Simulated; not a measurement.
Cu: pressure and energy change per atom against volume scale

All results are calculated. Plane-wave DFT, scalar-relativistic PAW made under PBE with cores redone for the functional, no dispersion; the given relaxed cell is scaled uniformly, energy at zero smearing counts from the unscaled cell, pressure at the given Fermi-Dirac smearing is positive in compression.

The cell before it is scaled or strained (space group P6_3/mmc, No. 194):
```
CELL_PARAMETERS angstrom
2.58830 0.00000 0.00000
-1.29420 2.24160 0.00000
0.00000 0.00000 4.23760
ATOMIC_POSITIONS crystal
Cu 0.33333 0.66667 0.25000
Cu 0.66667 0.33333 0.75000
```

Settings of every row: spin polarised no; functional revPBE; wave cutoff 420 eV; smearing width 0.1 eV; k mesh 16x16x9.

Atom starting moment: 0 on all atoms.

Limits: the cell comes from a prototype or a list of computed structures and needn't be the stable phase.

| row | volume scale | V (Å³/atom) | pressure (GPa) | energy change per atom (meV) |
| --- | --- | --- | --- | --- |
| 1 | 0.88 | 10.818 | ? | ? |
| 2 | 0.92 | 11.31 | 13.01 | 36.27 |
| 3 | 0.96 | 11.801 | 5.68 | 8.16 |
| 4 | 1.04 | 12.785 | -4.56 | 7.46 |
| 5 | 1.08 | 13.277 | -8.08 | 27.16 |
| 6 | 1.12 | 13.768 | -10.82 | 56.4 |

Question: what pressure and energy change per atom should row 1 give?

Worked fit of pressure. Take u = (V_r/V)^(2/3) − 1 with V_r = 12.785 Å³ an atom, which is twice the finite (Eulerian) strain; such expansions in the strain, on which the Birch-Murnaghan equation of state is built, carry the rest volume and the bulk modulus. The shown rows have u = 0.08516, 0.05484, 0, -0.02486, -0.04818. Least squares give pressure = −4.588 + 156.629 × u + 582.14 × u² GPa; a straight line predicts inner rows, each left out in turn, worse (root mean square 1.1 against 0.091 GPa). The rows lie off it by 0.04, -0.07, 0.03, 0.04, -0.04 (root mean square 0.046 GPa). The withheld row has u = 0.11781, so the fit gives −4.588 + 156.629 × (0.11781) + 582.14 × (0.11781)² = 21.94 GPa.

The calculation gave 22.35 GPa. The fit lies 0.41 GPa (1.8 % of the value, 1.2 % of the column's range) below it; its largest miss of a shown row is 0.07 GPa. This row lies beyond the range of the fit.

Worked fit of energy change per atom. Take u = (V_r/V)^(2/3) − 1 with V_r = 12.785 Å³ an atom, which is twice the finite (Eulerian) strain; such expansions in the strain, on which the Birch-Murnaghan equation of state is built, carry the rest volume and the bulk modulus. The shown rows have u = 0.08516, 0.05484, 0, -0.02486, -0.04818. Least squares give energy change per atom = 7.235 − 533.661 × u + 10228.56 × u² meV; a straight line predicts inner rows, each left out in turn, worse (root mean square 20 against 0.72 meV). The rows lie off it by 0.30, -0.57, 0.22, 0.34, -0.29 (root mean square 0.36 meV). The withheld row has u = 0.11781, so the fit gives 7.235 − 533.661 × (0.11781) + 10228.56 × (0.11781)² = 86.33 meV.

The calculation gave 89.85 meV. The fit lies 3.52 meV (3.9 % of the value, 4.3 % of the column's range) below it; its largest miss of a shown row is 0.57 meV. This row lies beyond the range of the fit.

Time and hardware: 7 timed runs behind this (revPBE equation of state; inputs of 2 atoms) took 1.7 to 3.5 s of wall time each (median 2.7 s), on 2 threads (processor not recorded). The program was a development build.
